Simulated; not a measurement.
Theory: DFT PBE, scalar-relativistic, plane waves, PAW. Settings: cutoff 420 eV, Γ-centred meshes spaced at most about 0.3 Å⁻¹, and about 0.25 Å⁻¹ or finer for metals (2π included), Gaussian smearing. No spin polarisation.

All energies are static (0 K, no zero-point motion).

Question: Order these relaxed structures of TaSi5B2 by energy, lowest first, with the energy over the lowest of them.
1. Space group P3m1 (No. 156), trigonal, a = 2.996 Å, c = 13.577 Å. Around Ta lie 6 B at 2.42 Å, 3 Si at 2.73 Å and 6 Ta at 3.00 Å; around Si on its first site lie 6 B at 2.62–2.63 Å, 3 Si at 2.62 Å and 6 Si at 3.00 Å; Si on its second site has 6 Si at 2.60–2.62 Å and 6 Si at 3.00 Å; around B on its first site lie 3 B at 1.73 Å, 3 Ta at 2.42 Å and 3 Si at 2.62 Å; 4 more sites not described.
2. Space group C2 (No. 5), monoclinic, a = 6.379 Å, b = 6.393 Å, c = 5.411 Å, β = 91.1°. Around Ta lie 4 B at 2.27–2.32 Å and 7 Si at 2.71–2.89 Å; Si on a site of symmetry 2 is surrounded by 4 Si at 2.45 Å and 2 Ta at 2.71 Å; Si on a second site of symmetry 2 has 4 B at 2.24–2.34 Å, 6 Si at 2.71–2.91 Å and 1 Ta at 2.86 Å; B is surrounded by 1 Si at 2.06 Å, 2 Si at 2.24–2.34 Å and 2 Ta at 2.27–2.32 Å; 2 more sites not described.
3. Space group P-3m1 (No. 164), trigonal, a = 3.218 Å, c = 12.033 Å. Around Ta lie 6 B at 2.39 Å and 2 Si at 2.55 Å; Si on a site of symmetry 3m is surrounded by 6 Si at 2.48–2.60 Å; Si on a second site of symmetry 3m has 3 B at 2.13 Å, 1 Ta at 2.55 Å and 3 Si at 2.60 Å; around B lie 3 Si at 2.13 Å and 3 Ta at 2.39 Å; 1 more site not described.
4. Space group R3m (No. 160), trigonal, a = 3.143 Å, c = 37.500 Å. Around Ta lie 6 B at 2.35–2.45 Å and 3 Si at 2.73 Å; around Si on its first site lie 1 B at 2.03 Å and 3 Si at 2.42 Å; Si on its second site is surrounded by 6 Si at 2.42–2.47 Å; B on its first site is surrounded by 3 B at 1.82 Å, 1 Si at 2.03 Å and 3 Ta at 2.45 Å; 4 more sites not described.

Answer: 4 (0 meV/atom), 3 (53 meV/atom), 1 (98 meV/atom), 2 (239 meV/atom). Counting Si or Ta atoms around B (for each partner element, those within 1.25 times its shortest distance or 1.15 times the sum of covalent radii, where it is the nearest in units of that sum or under 1.3; a plus sign parts groups by distance over the sum of covalent radii; a slash parts the counts of unlike sites): cell 4 has B 3/4; cell 3 has B 3+3; cell 1 has B 3; cell 2 has B 2+3. Cell 4 holds Si–Si nets (shortest 2.42 Å) and B–B nets (shortest 1.82 Å); cell 3 holds Si–Si nets (shortest 2.48 Å); cell 1 holds B–B nets (shortest 1.73 Å); cell 2 holds Si–Si nets (shortest 2.44 Å). Origin: cell 1, cell 2 and cell 3, invented; cell 4, invented, then shaken at random and relaxed again. Even the lowest of the cells shown lies +0.15 eV/atom against the elements.

Spin–orbit coupling, which can matter for Ta, is left out. Cells relaxed within their symmetry can be saddle points. Some types were kept out of the candidates beforehand, so the set may lack a known form.
